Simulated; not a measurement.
# 6 guesses for Si2Bi and where they end

Level of theory: DFT PBE, scalar-relativistic, plane waves, PAW. All cells share a 420 eV cutoff and Γ-centred k meshes spaced at most about 0.3 Å⁻¹ (about 0.25 or finer for metals, 2π included). No spin polarisation in the final relaxations.

Each guess was relaxed in cell and atoms at zero pressure, within the symmetry of its start. Temperature and zero-point effects are left out. Coordination counts Si atoms around Bi (those within 1.25 times the shortest such distance or 1.15 times the sum of covalent radii, 1.27 where that leaves under three; a plus sign parts nearer from farther groups; the shortest distance is added where it exceeds 1.18 times the sum of covalent radii).

| guess | made from | start group | V start (Å³/atom) | end group | V end (Å³/atom) | coordination at the end | gap on mesh (eV) | E over the lowest end (meV/atom) |
| --- | --- | --- | --- | --- | --- | --- | --- | --- |
| 1 | AlAg2 type | Cmcm | 17.9 | I4/mmm | 23.9 | Bi 2 | 0 | 31 |
| 2 | VS2 type | P6_3/mmc | 18.6 | P6_3/mmc | 23.0 | Bi 8 from 3.2 Å | 0 | 0 |
| 3 | random cell | P4/mmm | 22.3 | P4/mmm | 43.4 | Bi 4 from 3.1 Å | 0 | 417 |
| 4 | random cell | P6_3/mmc | 20.7 | P6_3/mmc | 28.1 | Bi 6 | 0 | 371 |
| 5 | SmH2 type | Fm-3m | 18.5 | Fm-3m (anti-fluorite) | 26.8 | Bi 8 | 0 | 580 |
| 6 | Cs2Se type | P6_3/mmc | 20.2 | ? | ? | ? | ? | ? |

Guess 6 as it starts:

```
Si Bi
1.0
     4.69548    0.00000    0.00000
    -2.34774    4.06640    0.00000
     0.00000    0.00000    6.35353
Si Bi
4 2
Direct
  0.00000 0.00000 0.00000
  0.00000 0.00000 0.50000
  0.66667 0.33333 0.25000
  0.33333 0.66667 0.75000
  0.66667 0.33333 0.75000
  0.33333 0.66667 0.25000
```

Problem. Fill in the missing row: what does this guess relax into, and where does it rank?

Solution. It ends in the Ni2In type, space group P6_3/mmc (No. 194), with a = 5.093 Å, c = 5.833 Å, 21.8 Å³/atom and no gap. It lies 0.38 eV/atom over the lowest end, within the noise of guess 4 and below guess 3. Counting Si atoms around Bi, this end has Bi 5+6 and the lowest (guess 2) has Bi 8 from 3.2 Å. The lowest (guess 2) holds Si–Si nets (shortest 2.37 Å); in this end the shortest Si–Si distance is 2.92 Å.

Space group P6_3/mmc (No. 194). a = 5.093 Å, b = 5.093 Å, c = 5.833 Å, α = 90.00°, β = 90.00°, γ = 120.00°
```json
{"atom": "Si", "site": "2a", "symmetry": "-3m.", "x": "0.0000", "y": "0.0000", "z": "0.0000"}
{"atom": "Si", "site": "2d", "symmetry": "-6m2", "x": "0.6667", "y": "0.3333", "z": "0.2500"}
{"atom": "Bi", "site": "2c", "symmetry": "-6m2", "x": "0.6667", "y": "0.3333", "z": "0.7500"}
```

Formation energies are uncorrected and refer to the elements' standard structures at the same level.

Problem. Is the lowest end bound against the elements?

Solution. No: its formation energy is +0.34 eV/atom. The separate elements lie lower, so it is unstable against them.

For metals, differences of a few meV/atom aren't resolved. These runs have no spin–orbit coupling, which can matter for Bi. A magnetic state wasn't ruled out in cells without spin, among them I4/mmm, Fm-3m. Cells relaxed within their symmetry can be saddle points. A lower structure may well exist outside this small set. Some structure types and database cells were kept out of the candidates from the start, so a known form may be missing.

Run times: 6 of the runs behind this (PBE cell relaxation; inputs of 3 to 6 atoms) took 19 s to 5.7 min of wall time each (median 2 min), on one thread of Intel Xeon Platinum 8259CL (Skylake/Cascade Lake). Launch command: `dft run input.yaml --threads 1 --pin off --max-ram 2560MiB --backend cpu --events-out ev --progress --plain --runs-dir out`. The hosts were shared with other jobs. The program was a development build.
